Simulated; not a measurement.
Method: DFT PBE, scalar-relativistic, plane waves, PAW. Cutoff 420 eV, Γ-centred meshes of about 0.25 Å⁻¹ or finer for metals and 0.3 Å⁻¹ for insulators (2π included), Gaussian smearing. No spin polarisation.

All energies are static (0 K, no zero-point motion).

Two relaxed structures of Cd4SnO2:

A.

```yaml
crystal:
  lattice:
    - [0.00000, 5.33366, 5.33366]
    - [5.33366, 0.00000, 5.33366]
    - [5.33366, 5.33366, 0.00000]
  atoms:
    - { symbol: Cd, position: [0.89513, 0.89513, 0.31461] }
    - { symbol: Cd, position: [0.89513, 0.89513, 0.89513] }
    - { symbol: Cd, position: [0.31461, 0.89513, 0.89513] }
    - { symbol: Cd, position: [0.89513, 0.31461, 0.89513] }
    - { symbol: Cd, position: [0.93539, 0.35487, 0.35487] }
    - { symbol: Cd, position: [0.35487, 0.93539, 0.35487] }
    - { symbol: Cd, position: [0.35487, 0.35487, 0.35487] }
    - { symbol: Cd, position: [0.35487, 0.35487, 0.93539] }
    - { symbol: Sn, position: [0.50000, 0.50000, 0.50000] }
    - { symbol: Sn, position: [0.75000, 0.75000, 0.75000] }
    - { symbol: O, position: [0.12500, 0.62500, 0.12500] }
    - { symbol: O, position: [0.62500, 0.12500, 0.12500] }
    - { symbol: O, position: [0.12500, 0.12500, 0.62500] }
    - { symbol: O, position: [0.12500, 0.12500, 0.12500] }
```

B.

```yaml
crystal:
  lattice:
    - [6.22832, 0.00000, 0.00000]
    - [0.00000, 4.74322, 2.62838]
    - [0.00000, -4.74322, 2.62838]
  atoms:
    - { symbol: Cd, position: [0.77244, 0.48632, 0.16343] }
    - { symbol: Cd, position: [0.22756, 0.16343, 0.48632] }
    - { symbol: Cd, position: [0.77244, 0.16343, 0.48632] }
    - { symbol: Cd, position: [0.22756, 0.48632, 0.16343] }
    - { symbol: Sn, position: [0.50000, 0.74166, 0.74166] }
    - { symbol: O, position: [0.50000, 0.84500, 0.17258] }
    - { symbol: O, position: [0.50000, 0.17258, 0.84500] }
```

Task: Which form is favoured at zero pressure, and by what margin per atom?

Result: B is lower, by 32 meV/atom. A has space group Fd-3m (No. 227), 21.7 Å³/atom and no gap on its mesh; B has space group Amm2 (No. 38), 22.2 Å³/atom and no gap. Counting Cd or Sn atoms around O (for each partner element, those within 1.25 times its shortest distance or 1.15 times the sum of covalent radii, where it is the nearest in units of that sum or under 1.3), A has O 6 and B has O 5. Both come from trial cells of a structure search, whose lowest cell (P-3m1, 21.6 Å³/atom) lies 155 meV/atom below the lower of the two.

The zero gap of Fd-3m may come from the functional, which often closes small gaps, or the cell may be a true semimetal. Cells relaxed within their symmetry can be saddle points. Some structure types and database cells were kept out of the candidates from the start, so a known form may be missing.

Cost: 3 of the runs behind this (PBE cell relaxation; inputs of 7 to 14 atoms) took 44 s to 4.4 min of wall time each, on one thread of Intel Xeon 6975P-C (Granite Rapids). Launch command: `dft run input.yaml --threads 1 --pin off --max-ram 2560MiB --backend cpu --events-out ev --progress --plain --runs-dir out`. The hosts were shared with other jobs. The program was a development build.
